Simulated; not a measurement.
An unnamed-code input:

```yaml
crystal:
  lattice:
    - [-1.592172337, 1.592172337, 1.592172337]
    - [1.592172337, -1.592172337, 1.592172337]
    - [1.592172337, 1.592172337, -1.592172337]
  atoms:
    - { symbol: W, position: [0.0, 0.0, 0.0] }
hamiltonian:
  xc: hse06
  pseudopotentials:
    kind: paw
    paw:
      W: "pseudopotentials/W.paw"
basis:
  ecutwfc: 420
  fft_grid_basis: typed
kpoints:
  mp_grid: { grid: [7, 7, 7], shift: [0, 0, 0] }
magnetization:
  spin_polarized: false
scf:
  occupations: { method: fermi_dirac, width: 0.1 }
```

and its output:

```
Engine: dft, aarch64-unknown-linux-gnu
Pseudopotentials: kind: paw
Pseudopotential: W, paw, valence charge 14, recommended cutoff 420 eV (normal) 
Functional definition: HSE06
  parameter a = 0.25
  parameter omega = 0.11/bohr
  exchange = pbe_x - a*pbe_x_sr(omega) + a*exact_x_sr(omega)
  correlation = pbe_c
Crystal: 1 atoms, lattice volume = 16.145 Å³
Basis set: ecut = 420 eV, 321 PW (Γ)
Bands: 11, of which v1, the nominal top of the filled ones, is band 7 counted from 1 (6 counted from 0)
Symmetry: 48 space group operations
Space group: Im-3m (ITA 229), of the structure as read, at distance tolerance 2.5e-5 Å
k-points: 20 of 343
Non-local potential: W, projectors of the file, l = 0: 3, l = 1: 2, l = 2: 2, l = 3: 1
PAW form: soft (Blöchl's): semilocal exchange-correlation on the pseudo side does not see the compensation charge
PAW frozen core: W, regenerated for the run's functional, and the local potential with it (the file was generated under x = pbe(κ = 0.804, μ = 0.2195149727645171), c = pbe(β = 0.06672455060314922))
PAW one-centre angular grid: W, 590 points (default); XC on 64 Gauss nodes
Initial density: superposition of atomic densities (neutral atoms: chi_scale 0, normalization atom), corrected by the library's trained network
Initial wavefunctions: pseudopotential atomic-orbital guess
Functional: x = pbe(κ = 0.804, μ = 0.2195149727645171), c = pbe(β = 0.06672455060314922), warm-up for x = pbe(κ = 0.804, μ = 0.2195149727645171) + 0.25 (exact − pbe) at short range (hse, ω = 0.20786987370883472 Å⁻¹), c = pbe(β = 0.06672455060314922); HSE06 as pw.x's `hse` composes it (authors' and Libxc's form: `xc: wpbeh`)
SCF iter   1: F=—  HF=-10384.771635 eV  |F-HF|=—  |Δ(HF+E_count)|=         —  Δρ=4.69e-3  dr2=3.02e-3  ethr=1.77e-3  ⟨swp⟩=5.7  Hψ=841  notcnv=0
iter 2 solved again at ethr=4.96e-7 eV; its pass at ethr=2.16e-5 eV (dr2=6.94e-5 eV) is discarded
SCF iter   2: F=—  HF=-10384.770290 eV  |F-HF|=—  |Δ(HF+E_count)|=   1.34e-3  Δρ=1.14e-3  dr2=6.81e-5  ethr=4.96e-7  ⟨swp⟩=2.1  Hψ=854  notcnv=0
SCF iter   3: F=—  HF=-10384.770299 eV  |F-HF|=—  |Δ(HF+E_count)|=   8.72e-6  Δρ=4.41e-4  dr2=9.52e-6  ethr=4.86e-7  ⟨swp⟩=3.0  Hψ=411  notcnv=0
SCF iter   4: F=—  HF=-10384.770305 eV  |F-HF|=—  |Δ(HF+E_count)|=   6.12e-6  Δρ=1.78e-5  dr2=1.20e-8  ethr=6.80e-8  ⟨swp⟩=2.0  Hψ=369  notcnv=0
SCF iter   5: F=—  HF=-10384.770305 eV  |F-HF|=—  |Δ(HF+E_count)|=   2.39e-8  Δρ=5.38e-6  dr2=2.26e-9  ethr=8.60e-11  ⟨swp⟩=3.5  Hψ=530  notcnv=0
SCF iter   6: F=-10384.770305 eV  HF=-10384.770305 eV  |F-HF|=1.27e-11  |Δ(HF+E_count)|=   1.02e-9  Δρ=4.95e-7  dr2=1.51e-11  ethr=1.61e-11  ⟨swp⟩=3.0  Hψ=487  notcnv=0
SCF 1 converged in 6 iterations: F = -10384.770305 eV  dr2 = 1.51e-11
Initial density: handed on by an earlier stage of this run
Initial wavefunctions: those handed on with the density
Functional: x = pbe(κ = 0.804, μ = 0.2195149727645171) + 0.25 (exact − pbe) at short range (hse, ω = 0.20786987370883472 Å⁻¹), c = pbe(β = 0.06672455060314922); HSE06 as pw.x's `hse` composes it (authors' and Libxc's form: `xc: wpbeh`)
Exchange kernel: α = 0.2500, screened, ω = 0.2079 Å⁻¹, Wigner–Seitz truncation, v(0) = 1043.7075 eV·Å³, q-mesh 7×7×7, nearest image of the exchange supercell L = 19.30 Å, pair-density grid 12×12×12, without the augmentation charges, whose exchange is taken in its separable form by FFT convolution over the k-point mesh (sized by the pseudopotential files, 16×16×16 at the most), smooth part of the exact exchange by density-matrix convolution
Frozen-core exchange: fock
iter 1 solved again at ethr=8.74e-5 eV; its pass at ethr=1.00e-1 eV (dr2=1.22e-2 eV) is discarded
SCF iter   1: F=—  HF=-10385.682302 eV  |F-HF|=—  |Δ(HF+E_count)|=         —  Δρ=9.48e-3  dr2=1.41e-2  ethr=8.74e-5  ⟨swp⟩=3.2  Hψ=929  notcnv=0
SCF iter   2: F=—  HF=-10385.675974 eV  |F-HF|=—  |Δ(HF+E_count)|=   6.33e-3  Δρ=3.03e-3  dr2=1.90e-3  ethr=8.74e-5  ⟨swp⟩=3.0  Hψ=479  notcnv=0
SCF iter   3: F=—  HF=-10385.682378 eV  |F-HF|=—  |Δ(HF+E_count)|=   6.40e-3  Δρ=2.55e-3  dr2=4.62e-4  ethr=4.52e-6  ⟨swp⟩=3.0  Hψ=475  notcnv=0
SCF iter   4: F=—  HF=-10385.682274 eV  |F-HF|=—  |Δ(HF+E_count)|=   1.04e-4  Δρ=8.86e-4  dr2=1.05e-4  ethr=2.60e-6  ⟨swp⟩=2.0  Hψ=368  notcnv=0
SCF iter   5: F=—  HF=-10385.682566 eV  |F-HF|=—  |Δ(HF+E_count)|=   2.93e-4  Δρ=4.01e-4  dr2=1.25e-5  ethr=2.60e-7  ⟨swp⟩=3.0  Hψ=449  notcnv=0
SCF iter   6: F=-10385.682581 eV  HF=-10385.682581 eV  |F-HF|=2.63e-7  |Δ(HF+E_count)|=   1.47e-5  Δρ=1.07e-4  dr2=1.76e-6  ethr=5.93e-8  ⟨swp⟩=2.4  Hψ=441  notcnv=0  defer=1
SCF 2 stopped early in 6 iterations: F = -10385.682581 eV  dr2 = 1.76e-6
hybrid outer 1: dexx = +8.331e-3 eV, tail = 1.12e-5 eV
Exchange kernel: α = 0.2500, screened, ω = 0.2079 Å⁻¹, Wigner–Seitz truncation, v(0) = 1043.7075 eV·Å³, q-mesh 7×7×7, nearest image of the exchange supercell L = 19.30 Å, pair-density grid 12×12×12, without the augmentation charges, whose exchange is taken in its separable form by FFT convolution over the k-point mesh (sized by the pseudopotential files, 16×16×16 at the most), smooth part of the exact exchange by density-matrix convolution
Frozen-core exchange: fock
SCF iter   1: F=—  HF=-10385.682586 eV  |F-HF|=—  |Δ(HF+E_count)|=         —  Δρ=9.70e-5  dr2=6.63e-7  ethr=3.99e-7  ⟨swp⟩=3.4  Hψ=584  notcnv=0
SCF iter   2: F=-10385.682586 eV  HF=-10385.682586 eV  |F-HF|=3.54e-8  |Δ(HF+E_count)|=   3.08e-7  Δρ=3.56e-5  dr2=9.27e-8  ethr=4.49e-9  ⟨swp⟩=3.0  Hψ=475  notcnv=0
SCF 3 converged in 2 iterations: F = -10385.682586 eV  dr2 = 9.27e-8
hybrid outer 2: dexx = +1.539e-7 eV, tail = 2.02e-7 eV, Δε = 1.58e-3 eV (about 2.27e-4 eV left of the loop's levels)
hybrid SCF converged: 2 outer / 8 inner (+6 warm-up), last move |dexx| = 1.54e-7 eV, tail = 2.02e-7 eV
Stability not checked: this state was not tested for a lower state beside it, because the functional holds exact exchange (a hybrid, or Hartree-Fock), whose exchange loop this test does not read (fock_operator; see scf.lower_state_search)
Free energy (F): -10385.682586 eV
Frozen-core exchange: fock
Harris-Foulkes:  -10385.682586 eV  (|F-HF|=3.54e-8)
Internal energy: -10385.661084 eV  (E = F + TS)
E sigma→0 (E₀):  -10385.671835 eV
Entropy (-TS):   -0.021502 eV (-21.502 meV/atom)
Fermi energy:    22.131954 eV
--- Per-component energies (eV) ---
  E_band       = -115.978897
  E_kinetic    = 448.226913
  E_local      = -605.725070  (includes V_loc(G=0)·N_el)
  E_nonlocal   = 0.956027
  E_hartree    = 215.669596
  E_xc         = -212.082974
  E_vxc        = -189.128901  (∫ρ·V_xc dr)
  E_exx        = -40.462454  (= α·E_x^exact, valence–valence)
  E_paw        = -8576.567732  (= ΣΔE_a)
  E_vpaw       = -120.720555  (= ΣTr[D̂ρ^β])
  E_aug_tail   = -0.000062  (compensation charges beyond the density's cutoff)
  E_ewald      = -1612.752491
  E_core_change = -2.922838  (= ΣΔE_core)
  E_smearing   = -0.021502  (= −TS)
  E_closure    = -0.000000  (closes the sum)
  Σ components = -10385.682586   (vs F -10385.682586, Δ=0.00e0)
--- Band table (eV; the first three rows and the last of 20) ---
  k-point 0: bands = ["-56.1019", "-18.2214", "-18.2214", "-18.2214", "11.2171", "20.5581", "20.5581", "20.5581", "25.0548", "25.0548"]
  k-point 1: bands = ["-56.0741", "-18.5073", "-18.3088", "-18.2197", "12.2414", "19.9540", "20.3539", "21.6611", "24.3093", "25.0519"]
  k-point 2: bands = ["-56.0111", "-19.1166", "-18.4985", "-18.2166", "14.3542", "18.8131", "19.8948", "24.3915", "24.6011", "25.2903"]
  k-point 19: bands = ["-55.8533", "-19.1863", "-19.1336", "-19.1336", "15.9580", "16.0549", "25.9152", "25.9152", "27.2142", "29.3383"]
  guard bands above this table: 1 of the run's 11 bands, where the rule asks 2: the bands that hold charge and the lowest empty level above them stay in the table. The solve was not asked for them (output.publish_guard_bands: true or output.eigenvalues: true publishes all)
```

Cost: the unnamed-code run behind this took 3.8 s of wall time on 4 threads (processor not recorded). The unnamed code was a development build.
